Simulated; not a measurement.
Theory: DFT PBE, scalar-relativistic, plane waves, PAW. Settings: cutoff 420 eV, Γ-centred meshes spaced at most about 0.3 Å⁻¹, and about 0.25 Å⁻¹ or finer for metals (2π included), Gaussian smearing. No spin polarisation in the final relaxations.

These are static total energies at zero pressure.

Two relaxed structures of SiGe2C2:

1. Space group I4/mmm (No. 139), tetragonal, a = 3.089 Å, c = 12.695 Å. Si has 2 C at 2.00 Å; Ge has 5 C at 2.19–2.25 Å; C has 1 Si at 2.00 Å and 5 Ge at 2.19–2.25 Å.

2. Space group Cmmm (No. 65), orthorhombic, a = 2.581 Å, b = 5.454 Å, c = 13.054 Å. Si is surrounded by 2 Ge at 2.57 Å, 2 Si at 2.58 Å and 4 Si at 3.02 Å; Ge is surrounded by 1 Si at 2.57 Å, 2 Ge at 2.58 Å and 4 Ge at 3.02 Å; around C lie 2 C at 1.29 Å.

Question: Which is lower in energy, and by how much?

Answer: Cell 2 is lower, by 0.40 eV/atom. Cell 1 has space group I4/mmm (No. 139), 12.1 Å³/atom and no gap on its mesh; cell 2 has space group Cmmm (No. 65), 18.4 Å³/atom and no gap. The shortest distance is 2.00 Å (Si–C) in cell 1 and 1.29 Å (C–C) in cell 2. Cell 2 holds Ge–Ge chains (shortest 2.58 Å) and C–C chains (shortest 1.29 Å); in cell 1 the shortest Ge–Ge distance is 3.07 Å and the shortest C–C distance is 3.09 Å. Even the lower one lies +0.75 eV/atom against the reference forms of the elements (uncorrected), so neither is stable at this level. Both come from invented guesses. A third cell relaxed alike, in Immm, lies 120 meV/atom below the lower of the two.

Weakly bound directions are ill-defined at this level, which has no dispersion term (Cmmm), and this can change margins and order among such cells. Cells relaxed within their symmetry can be saddle points.

Time and hardware: 3 of the runs behind this (PBE cell relaxation; inputs of 5 atoms) needed 44 s to 8.4 min of wall time each, on one thread of AMD EPYC 7R43 (Zen 3). Launch command: `dft run input.yaml --threads 1 --pin off --max-ram 2560MiB --backend cpu --events-out ev --progress --plain --runs-dir out`. The hosts were shared with other jobs. The program was a development build.
